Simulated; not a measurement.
The elements of this relaxed trial crystal are hidden behind letters.

```
lattice vectors (Å)
   3.3773    0.0000    0.0000
  -1.6887    2.9249    0.0000
   0.0000    0.0000   10.2360
fractional positions
X 0.0000 0.0000 0.0000
X 0.3333 0.6667 0.7281
X 0.6667 0.3333 0.2719
X 0.0000 0.0000 0.5000
Z 0.3333 0.6667 0.1347
Z 0.6667 0.3333 0.8653
```

Computed with DFT PBE, scalar-relativistic, plane waves, PAW. Settings of the last relaxation (6-atom cell): 420 eV, 12×12×4 k points, Gaussian smearing of 0.10 eV, no spin polarisation.

| Property | Result |
| --- | --- |
| Space group | P-3m1 (No. 164) |
| Conventional cell | a = 3.377 Å, c = 10.236 Å |
| Volume per atom | 16.85 Å³ |
| Density | 7.91 g/cm³ |
| Energy over the elements | −0.64 eV/atom |
| Gap on the 12×12×4 mesh of the 6-atom cell | 0 eV (a metal) |

Energies are uncorrected and count from the elements' standard states at the same level.

Question: X is a d-block element of period 5 and Z is a p-block element of period 2. Which elements are they?

Answer: X = Cd, Z = O, so the formula is Cd2O. Density times volume gives a mean mass of 7.91 × 16.85/1.6605 = 80.3 u per atom, and this set has 80.3 u. Among the elements that the hints allow, noble gases aside, only these give it. Cd on a site of symmetry -3m has 6 O at 2.39 Å; Cd on a site of symmetry 3m is surrounded by 3 O at 2.40 Å and 3 Cd at 3.04 Å; O is surrounded by 6 Cd at 2.39–2.40 Å; 1 more site not described.

A later test with randomly moved atoms came back to the same energy, though modes that don't fit the test's cell weren't probed.

Wall-clock times with 6 atoms in the input, where recorded: PBE single point (2 runs), 8.6 to 9.8 s each; PBE cell relaxation (2 runs), 23 to 59 s each. They ran on one thread of Intel Xeon Platinum 8488C (Sapphire Rapids). Launch command: `dft run input.yaml --threads 1 --pin off --max-ram 2560MiB --backend cpu --events-out ev --progress --plain --runs-dir out`. Each time covers all that its run computed. The hosts were shared with other jobs. The program was a development build.
